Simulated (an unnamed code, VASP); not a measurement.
**One calculation of Mg2Ge, two programs**

INCAR

```
PREC = Accurate
ENCUT = 520
EDIFF = 1E-6
ISMEAR = -1
SIGMA = 0.02
LREAL = False
LASPH = True
NELM = 100
ALGO = Normal
ISIF = 2
LWAVE = False
LCHARG = False
GGA = PE
NBANDS = 16
```

Contents of KPOINTS:

```
Automatic mesh
0
Gamma
  8 8 8
```

File POSCAR:

```
Mg2Ge
1.0
   -0.0971906911      3.0859105457      3.0859105457
    3.0859105457     -0.0971906911      3.0859105457
    3.0859105457      3.0859105457     -0.0971906911
Ge Mg
1 2
Direct
    0.0000000000      0.0000000000      0.0000000000
    0.2519885889      0.2519885889      0.2519885889
    0.7480114111      0.7480114111      0.7480114111
```

Input for the unnamed code:

```yaml
crystal:
  lattice:
    - [-0.0971906911, 3.0859105457, 3.0859105457]
    - [3.0859105457, -0.0971906911, 3.0859105457]
    - [3.0859105457, 3.0859105457, -0.0971906911]
  atoms:
    - { symbol: Ge, position: [0.0, 0.0, 0.0] }
    - { symbol: Mg, position: [0.2519885889, 0.2519885889, 0.2519885889] }
    - { symbol: Mg, position: [0.7480114111, 0.7480114111, 0.7480114111] }
kpoints:
  mp_grid: { grid: [8, 8, 8] }
  band_path:
    path:
      - [0.0, 0.0, 0.0]
      - [0.5, 0.0, 0.5]
      - [0.625, 0.25, 0.625]
      - [0.375, 0.375, 0.75]
      - [0.5, 0.5, 0.5]
      - [0.5, 0.25, 0.75]
    npoints: 1
hamiltonian:
  xc: pbe
scf:
  occupations: { method: fermi_dirac, width: 0.02 }
  n_extra_bands: 4
output:
  forces: true
  stress: true
  eigenvalues: true
```

Change from the starting cell: shear_111 strain -4.6%.

Alike in both runs: task single point; functional PBE; k mesh 8 × 8 × 8; occupations fermi-dirac, width 0.02 eV; no spin polarisation.

```csv
,VASP,unnamed code
version,VASP 6.6.1,unnamed code
potentials or method,"VASP PAW PBE potentials, release 64 (Ge_d, Mg)","plane waves, PAW"
plane-wave cutoff (eV),520,420
valence electrons in the cell,18,34
```

|  | VASP | unnamed code | unnamed code less VASP |
| --- | --- | --- | --- |
| pressure (GPa) | 4.1 | 4.3 | +0.17 |
| largest component of the traceless stress (GPa) | 1.55 | 1.55 | -0.005 |
| rms of the force components (eV/Å) | 0.016 | 0.016 | +0.0002 |

Atom by atom the forces differ by 0.000 eV/Å (rms over components). The two sets of potentials don't hold the same shells in valence.
